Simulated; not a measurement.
Two runs on CuO

The structure comes from a relaxation in the same program, started in the wurtzite type, and has space group P6_3mc. Whether it is a known phase or the ground state wasn't checked.

First run: DFT, PBE, all-electron LAPW, scalar-relativistic.

Command: `dft run input.yaml --threads 1 --pin off --max-ram 4096MiB --backend cpu --events-out ev --progress --plain --runs-dir out` The run took 2.3 min on 1 thread of AMD EPYC 7R43 64-Core Processor (Zen 3) (shared host), peak memory 0.66 GiB.

```yaml
crystal:
  lattice:
    - [3.147943798, 0.0, 0.0]
    - [-1.573971899, 2.7261992987, 0.0]
    - [0.0, 0.0, 5.3860353229]
  atoms:
    - { symbol: Cu, position: [0.3333333333, 0.6666666667, 0.0088223458] }
    - { symbol: Cu, position: [0.6666666667, 0.3333333333, 0.5088223458] }
    - { symbol: O, position: [0.3333333333, 0.6666666667, 0.3671776542] }
    - { symbol: O, position: [0.6666666667, 0.3333333333, 0.8671776542] }
kpoints:
  mp_grid: { grid: [13, 13, 7] }
  band_path:
    path:
      - [0.0, 0.0, 0.0]
      - [0.5, 0.0, 0.0]
      - [0.3333333333, 0.3333333333, 0.0]
      - [0.0, 0.0, 0.0]
      - [0.0, 0.0, 0.5]
      - [0.5, 0.0, 0.5]
      - [0.3333333333, 0.3333333333, 0.5]
      - [0.0, 0.0, 0.5]
      - [0.5, 0.0, 0.5]
    npoints: 14
scf:
  occupations: { method: fermi_dirac, width: 0.05 }
hamiltonian:
  xc: pbe
  pseudopotentials: { kind: all_electron, lapw: { basis_error: 0.001 } }
output:
  forces: true
  stress: true
  eigenvalues: true
  populations: true
  dos: { projected: true, de: 0.2, e_range: [-14, 8] }
```

Result: converged; pressure 0.03 GPa; no gap on the k mesh; 9 SCF iterations.

The input is then changed:

```diff
@@ -10,5 +10,5 @@
     - { symbol: O, position: [0.6666666667, 0.3333333333, 0.8671776542] }
 kpoints:
-  mp_grid: { grid: [13, 13, 7] }
+  mp_grid: { grid: [9, 9, 5] }
   band_path:
     path:
@@ -26,5 +26,5 @@
   occupations: { method: fermi_dirac, width: 0.05 }
 hamiltonian:
-  xc: pbe
+  xc: rpbe
   pseudopotentials: { kind: all_electron, lapw: { basis_error: 0.001 } }
 output:
@@ -33,4 +33,3 @@
   eigenvalues: true
   populations: true
-  dos: { projected: true, de: 0.2, e_range: [-14, 8] }
```

(1) Predict the outcome of the changed run.

## Answers

(1) It converged; pressure 4.80 GPa; largest force 0.023 eV/Å; no gap on the k mesh; 9 SCF iterations.
